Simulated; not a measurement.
# ThTe (CsCl type): zero-pressure volume and bulk modulus with RPBE

One table from this session's results is given with a row withheld; the runs are named, their logs left out.

Program: an electronic-structure code. Level of theory: DFT RPBE, scalar-relativistic, plane waves, PAW. These are calculated values, not measurements.

## The starting structure

Symmetry: Pm-3m, No. 221, cubic system. Conventional cell: a = 3.827 Å, b = 3.827 Å, c = 3.827 Å, α = 90.00°, β = 90.00°, γ = 90.00°. Th (site symmetry m-3m) has 8 Te at 3.31 Å as nearest neighbours. Te (site symmetry m-3m) has 8 Th at 3.31 Å as nearest neighbours.

As a file:

```cif
data_structure
_symmetry_space_group_name_H-M 'Pm-3m'
_symmetry_Int_Tables_number 221
_cell_length_a 3.8270
_cell_length_b 3.8270
_cell_length_c 3.8270
_cell_angle_alpha 90.000
_cell_angle_beta 90.000
_cell_angle_gamma 90.000
_cell_volume 56.05
loop_
_atom_site_label
_atom_site_type_symbol
_atom_site_symmetry_multiplicity
_atom_site_Wyckoff_symbol
_atom_site_fract_x
_atom_site_fract_y
_atom_site_fract_z
_atom_site_occupancy
Th1 Th 1 a 0.00000 0.00000 0.00000 1
Te1 Te 1 b 0.50000 0.50000 0.50000 1
```

An earlier run on this cell at PBE gave 1.43 GPa at 28.025 Å³/atom (6×6×6 mesh), no gap.

The first run:

Input file input.yaml:

```yaml
crystal:
  lattice:
    - [3.8270006763, 0.0, 0.0]
    - [0.0, 3.8270006763, 0.0]
    - [0.0, 0.0, 3.8270006763]
  atoms:
    - { symbol: Th, position: [0.0, 0.0, 0.0] }
    - { symbol: Te, position: [0.5, 0.5, 0.5] }
basis:
  ecutwfc: 420
  ecutrho_ratio: 4
kpoints:
  mp_grid: { grid: [6, 6, 6] }
hamiltonian:
  xc: rpbe
scf:
  occupations: { method: gaussian, width: 0.05 }
output:
  forces: true
  stress: true
  eigenvalues: true
```

Launch:

```
$ dft run input.yaml --threads 4 --pin off --max-ram 6144MiB --backend cpu --events-out ev --progress --plain --runs-dir out
```

Among the steps run: At the given cell; Stepping to 28.597 Å³/atom; Stepping to 29.035 Å³/atom; Volume × 0.98 of the new zero; Volume × 1.02 of the new zero; Volume × 0.96 of the new zero; Volume × 1.04 of the new zero.

One of the session's tables, all rows but one given; the rest of the session is left out.

It belongs to the step «Energy and pressure against volume». 

```
volume (Å³/atom)  energy (meV/atom)  pressure (GPa)
          27.874              12.46            3.57
          28.454                  ?               ?
          29.035               0.00            0.00
          29.616               2.81           -1.52
          30.196              10.82           -2.88
```

Estimate the missing values for volume (Å³/atom) = 28.454.

Worked estimate for «energy (meV/atom)». A straight line through the neighbours (27.874, 12.46) and (29.035, 0.00) gives 12.46 + (0.00 − 12.46) × (28.454 − 27.874) / (29.035 − 27.874) = 6.24; a parabola fitted to 3 rows on both sides gives 3.22.

**Answer.** energy (meV/atom): 2.99; pressure (GPa): 1.69. In «energy (meV/atom)» the line misses by +3.25 and the parabola by +0.23.

Wall time of the runs with 2 atoms in the input, where recorded: PBE single point, 0.37 s; RPBE single point (7 runs), 0.42 to 0.45 s each. They ran on 4 threads of Intel Xeon 6975P-C (Granite Rapids). This isn't a like-for-like benchmark. The hosts were shared with other jobs. The program was a development build.
